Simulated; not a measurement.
Theory: DFT PBE, scalar-relativistic, plane waves, PAW. All cells share a 420 eV cutoff and Γ-centred k meshes spaced at most about 0.3 Å⁻¹ (about 0.25 or finer for metals, 2π included). Collinear spin in cells that started with moments and kept them past the coarse steps, no spin elsewhere.

Temperature and zero-point effects are left out. All come from trial cells, and lower structures may exist.

Question: Order these relaxed structures of TaBr₅ by energy, lowest first, with the energy over the lowest of them.
A.

```cif
data_structure
_symmetry_space_group_name_H-M 'I4/mmm'
_symmetry_Int_Tables_number 139
_cell_length_a 6.9424
_cell_length_b 6.9424
_cell_length_c 6.7826
_cell_angle_alpha 90.000
_cell_angle_beta 90.000
_cell_angle_gamma 90.000
_cell_volume 326.91
loop_
_atom_site_label
_atom_site_type_symbol
_atom_site_symmetry_multiplicity
_atom_site_Wyckoff_symbol
_atom_site_fract_x
_atom_site_fract_y
_atom_site_fract_z
_atom_site_occupancy
Ta1 Ta 2 b 0.00000 0.00000 0.50000 1
Br1 Br 8 f 0.25000 0.25000 0.25000 1
Br2 Br 2 a 0.00000 0.00000 0.00000 1
```

B.

```cif
data_structure
_symmetry_space_group_name_H-M 'P-6m2'
_symmetry_Int_Tables_number 187
_cell_length_a 3.3152
_cell_length_b 3.3152
_cell_length_c 17.7480
_cell_angle_alpha 90.000
_cell_angle_beta 90.000
_cell_angle_gamma 120.000
_cell_volume 168.93
loop_
_atom_site_label
_atom_site_type_symbol
_atom_site_symmetry_multiplicity
_atom_site_Wyckoff_symbol
_atom_site_fract_x
_atom_site_fract_y
_atom_site_fract_z
_atom_site_occupancy
Ta1 Ta 1 b 0.00000 0.00000 0.50000 1
Br1 Br 2 h 0.33333 0.66667 0.39685 1
Br2 Br 1 c 0.33333 0.66667 0.00000 1
Br3 Br 2 i 0.66667 0.33333 0.75822 1
```

C.

```cif
data_structure
_symmetry_space_group_name_H-M 'P6/mmm'
_symmetry_Int_Tables_number 191
_cell_length_a 5.4021
_cell_length_b 5.4021
_cell_length_c 8.4941
_cell_angle_alpha 90.000
_cell_angle_beta 90.000
_cell_angle_gamma 120.000
_cell_volume 214.67
loop_
_atom_site_label
_atom_site_type_symbol
_atom_site_symmetry_multiplicity
_atom_site_Wyckoff_symbol
_atom_site_fract_x
_atom_site_fract_y
_atom_site_fract_z
_atom_site_occupancy
Ta1 Ta 1 a 0.00000 0.00000 0.00000 1
Br1 Br 3 g 0.50000 0.00000 0.50000 1
Br2 Br 2 c 0.33333 0.66667 0.00000 1
```

Answer: B (0 meV/atom), A (403 meV/atom), C (633 meV/atom). Forms: B P-6m2, no spin; A I4/mmm, moments up to 1.3 μB; C P6/mmm, moments up to 2.1 μB. Counting Br atoms around Ta (those within 1.25 times the shortest such distance or 1.15 times the sum of covalent radii, 1.27 where that leaves under three; a plus sign parts nearer from farther groups): B has Ta 6; A has Ta 8+2; C has Ta 6.

Weakly bound directions are ill-defined at this level, which has no dispersion term (P-6m2, P6/mmm), and this can change margins and order among such cells. Spin–orbit coupling, which can matter for Ta, is left out. A magnetic state wasn't ruled out in cells without spin, among them P-6m2. The magnetic state reached may not be the lowest. Cells relaxed within their symmetry can be saddle points. The part of the Crystallography Open Database at hand lists TaBr5 in space group No. 12, which no cell shown has. Some types were kept out of the candidates beforehand, so the set may lack a known form.

Cost: 3 of the runs behind this (PBE cell relaxation; inputs of 6 atoms) needed 84 s to 2.3 min of wall time each, on one thread of Intel Xeon Gold 6455B (Sapphire Rapids). Launch command: `dft run input.yaml --threads 1 --pin off --max-ram 2560MiB --backend cpu --events-out ev --progress --plain --runs-dir out`. The hosts were shared, and the program was a development build.
